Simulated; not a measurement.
TaAg₇S₆: Field gradients at the nuclei

The cell is an entry of the Crystallography Open Database (COD; perhaps a calculated or model structure) whose atoms were relaxed with PBE, the cell held.

Space group Pc (No. 7); a = 7.4530, b = 7.4026, c = 12.9016 Å, β = 125.22°.

```
site  Wyckoff  site symmetry       x       y       z
  Ta       2a              1  0.0039  0.7470  0.4985
 Ag3       2a              1  0.4797  0.9194  0.2124
 Ag5       2a              1  0.8452  0.6126  0.1488
 Ag7       2a              1  0.0568  0.7138  0.0271
 Ag9       2a              1  0.4241  0.5122  0.2392
Ag11       2a              1  0.7070  0.9654  0.9887
Ag13       2a              1  0.3650  0.5365  0.4385
Ag15       2a              1  0.2545  0.8315  0.7920
 S17       2a              1  0.3837  0.7553  0.6122
 S19       2a              1  0.8938  0.0031  0.3742
 S21       2a              1  0.2308  0.7672  0.2649
 S23       2a              1  0.8540  0.5138  0.3539
 S25       2a              1  0.4790  0.7728  0.0255
 S27       2a              1  0.8686  0.7442  0.6212
```

One atom of each set is listed.

The numbers come from a DFT calculation (r2SCAN, plane waves and PAW, scalar-relativistic, 500 eV cutoff, Γ-centred 5×4×3 k-points, Fermi–Dirac smearing 0.02 eV).

V_zz is the principal component of the electric field gradient with the largest magnitude, η = (V_xx − V_yy)/V_zz and C_Q = eQV_zz/h. ν_Q = 3|C_Q|/[2I(2I − 1)].

¹⁸¹Ta: I = 7/2, Q = 3170 mb; 33S: I = 3/2, Q = -69.40 mb. Nuclear quadrupole moments: year-2017 set (Pyykkö).

```tsv
site	atoms	first shell	C_Q (MHz)	η	ν_Q (MHz)
Ta	2	4 S at 2.30–2.32 Å	828	0.73	59.1
S17	2	1 Ta at 2.32 Å, 3 Ag at 2.48–2.70 Å; also 1 Ag at 3.03 Å	8.14	0.28	4.07
S19	2	1 Ta at 2.31 Å, 3 Ag at 2.56–2.64 Å	6.73	0.56	3.36
S21	2	6 Ag at 2.51–2.98 Å	3.62	0.89	1.81
S23	2	1 Ta at 2.30 Å, 3 Ag at 2.49–2.71 Å; also 1 Ag at 3.31 Å	-6.90	0.87	3.45
S25	2	5 Ag at 2.46–2.64 Å	-4.57	0.52	2.29
S27	2	1 Ta at 2.32 Å, 3 Ag at 2.50–2.68 Å	7.99	0.13	3.99
```

At S17 and S19 V_zz points along its shortest bond, to Ta (within 8°) in each case.

Ag has no stable isotope with a ground-state quadrupole moment in the table, so these sites are left out.

The largest force is 0.3 eV/Å, so the atoms aren't at the calculated equilibrium and relaxing them would move these values. Without spin–orbit coupling the gradients at and beside Ta can be off by some per cent, at some sites by more. With these PAW files V_zz is typically within 2 to 3 % of all-electron values, but misses above 10 % occur on Ta.

Hardware: 4 threads of Arm Neoverse V2 (aarch64; 8 cores open to the job, memory cap 8.0 GiB, no GPU), a shared host with a load of 0.6 a core. Wall time 4.8 min, CPU time 19 min, peak memory 5.5 GiB.
